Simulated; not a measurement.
Structure search: one Ti2BiO3 candidate

These are results of an electronic-structure code, DFT PBE, scalar-relativistic, plane waves, PAW, not measurements. Cutoff 420 eV, Gaussian smearing, Γ-centred meshes. Cell and atoms relax first on a coarse mesh, the cell is then made exact in the group found at 0.06 to 0.08 Å, and last on a converged mesh; the steps can't lower the symmetry of their start. Collinear spin, starting moments Ti 1.0 (×2) μB; the moments died out early, so the last step has no spin.

The guess for Ti2BiO3 was proposed by analogy with related compounds (P-3m1, No. 164). Its size is a guess.

```
Ti Bi O
1.0
     3.05000    0.00000    0.00000
    -1.52500    2.64138    0.00000
     0.00000    0.00000   10.30000
Ti Bi O
2 1 3
Direct
  0.66667 0.33333 0.89000
  0.33333 0.66667 0.11000
  0.00000 0.00000 0.50000
  0.00000 0.00000 0.00000
  0.66667 0.33333 0.22000
  0.33333 0.66667 0.78000
```

The zero of energy is the elements' standard structures at the same level (O₂ as a molecule); no fitted shifts are applied.

Question: Where does the relaxation end?

Answer: The symmetry stays P-3m1 (No. 164). The volume per atom grows by 22.8 %, from 13.8 to 17.0 Å³. The shortest distance goes from 2.09 Å (Ti–O) to 1.99 Å (Ti–O). The ratio c/a of the conventional cell changes by a factor of 1.15. Conventional cell: a = 3.114 Å, c = 12.129 Å. Ti has 3 O at 1.99 Å and 3 O at 2.20 Å; Bi is surrounded by 6 Bi at 3.11 Å; O on a site of symmetry -3m is surrounded by 6 Ti at 2.20 Å; O on a site of symmetry 3m has 3 Ti at 1.99 Å.

```
Ti Bi O
1.0
     3.11428    0.00000    0.00000
    -1.55714    2.69704    0.00000
     0.00000    0.00000   12.12946
Ti Bi O
2 1 3
Cartesian
  1.5571 0.8990 10.8679
  0.0000 1.7980 1.2615
  0.0000 0.0000 6.0647
  0.0000 0.0000 0.0000
  1.5571 0.8990 2.1033
  0.0000 1.7980 10.0261
```

Question: Give its energy and gap.

Answer:

* Energy over the elements: −2.13 eV/atom
* Gap on the 12×12×4 mesh of the 6-atom cell: 0 eV (a metal)

Whether it is stable depends on the other phases of the system, which aren't compared here.

The last run used Gaussian smearing of 0.10 eV. Weakly bound directions are ill-defined at this level, which has no dispersion term. These runs have no spin–orbit coupling, which can matter for Bi. In such compounds of Ti a zero gap at this level may well be an artefact, since no Hubbard U is applied. An odd number of electrons in the primitive cell allows no gap without spin; a larger cell or a magnetic state could open one. A structure relaxed within its symmetry needn't be a true minimum.

Timing: 3 of the runs behind this (PBE cell relaxation; inputs of 6 atoms) took 15 to 92 s of wall time each, on one thread of Intel Xeon 6975P-C (Granite Rapids). Launch command: `dft run input.yaml --threads 1 --pin off --max-ram 2560MiB --backend cpu --events-out ev --progress --plain --runs-dir out`. The hosts were shared, so the times are rough. The program was a development build.
